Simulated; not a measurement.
# Ti₃B₄: rattling a relaxed structure

It was reached by relaxing an invented guess, and it needn't be the stable form of this composition.

The calculation used DFT PBE, scalar-relativistic, plane waves, PAW. Settings: cutoff 420 eV, Γ-centred mesh 8×8×8 on the computed 7-atom cell, Gaussian smearing of 0.10 eV; no spin polarisation.

The cell below (7 atoms, space group Pm-3m (No. 221)) is relaxed within its symmetry.

```xyz
7
Lattice="4.5037 0.0000 0.0000 0.0000 4.5037 0.0000 0.0000 0.0000 4.5037" Properties=species:S:1:pos:R:3 pbc="T T T"
Ti    2.2518    2.2518    0.0000
Ti    0.0000    2.2518    2.2518
Ti    2.2518    0.0000    2.2518
B     2.2518    2.2518    2.2518
B     2.2518    0.0000    0.0000
B     0.0000    2.2518    0.0000
B     0.0000    0.0000    2.2518
```

For the test it was strained at random (σ = 1.5 % a component), the atoms were moved at random (σ = 0.05 Å), and all was relaxed again on a coarse 6×6×6 mesh (in the run’s order of axes) with 0.20 eV smearing, with no symmetry imposed.

Problem. What happens?

Solution. It doesn't return. The energy falls by 606 meV/atom on that mesh, the volume changes by -13.3 %, and the end has space group Cm (No. 8) at a loose tolerance. Relaxed again on a 10×10×10 mesh with 0.10 eV smearing, the new structure lies 595 meV/atom below the first (mesh in the axes of the run's cell; the cell below is made exact in the group named). Space group Cm (No. 8), monoclinic, a = 5.706 Å, b = 6.652 Å, c = 4.194 Å, β = 94.5°. Around Ti on a site of symmetry m lie 2 B at 2.11–2.14 Å, 4 B at 2.39–2.44 Å, 1 B at 2.58 Å and 6 Ti at 2.91–3.04 Å; Ti on a site of symmetry 1 has 5 B at 2.13–2.39 Å, 1 B at 2.58 Å, 1 B at 2.72 Å, 5 Ti at 2.86–3.04 Å and 1 B at 2.88 Å; around B on a site of symmetry m lie 6 Ti at 2.11–2.25 Å; B on a site of symmetry 1 has 1 B at 1.64 Å, 1 B at 1.97 Å and 5 Ti at 2.39–2.72 Å; 1 more site not described.

```
Ti B
1.0
     2.85325   -3.32590    0.00000
     2.85325    3.32590    0.00000
    -0.32708    0.00000    4.18137
Ti B
3 4
Direct
  0.50138 0.50138 0.02130
  0.42866 0.95485 0.53350
  0.95485 0.42866 0.53350
  0.44213 0.44213 0.51775
  0.03141 0.73544 0.02711
  0.73544 0.03141 0.02711
  0.90610 0.90610 0.33970
```

Wall-clock times with 7 atoms in the input, where recorded: PBE single point, 2.5 s; PBE cell relaxation (3 runs), 7 s to 4.2 min each. They ran on one thread of Intel Xeon 6975P-C (Granite Rapids). Launch command: `dft run input.yaml --threads 1 --pin off --max-ram 2048MiB --backend cpu --events-out ev --progress --plain --runs-dir out`. Each time covers all that its run computed. The hosts were shared, and the program was a development build.
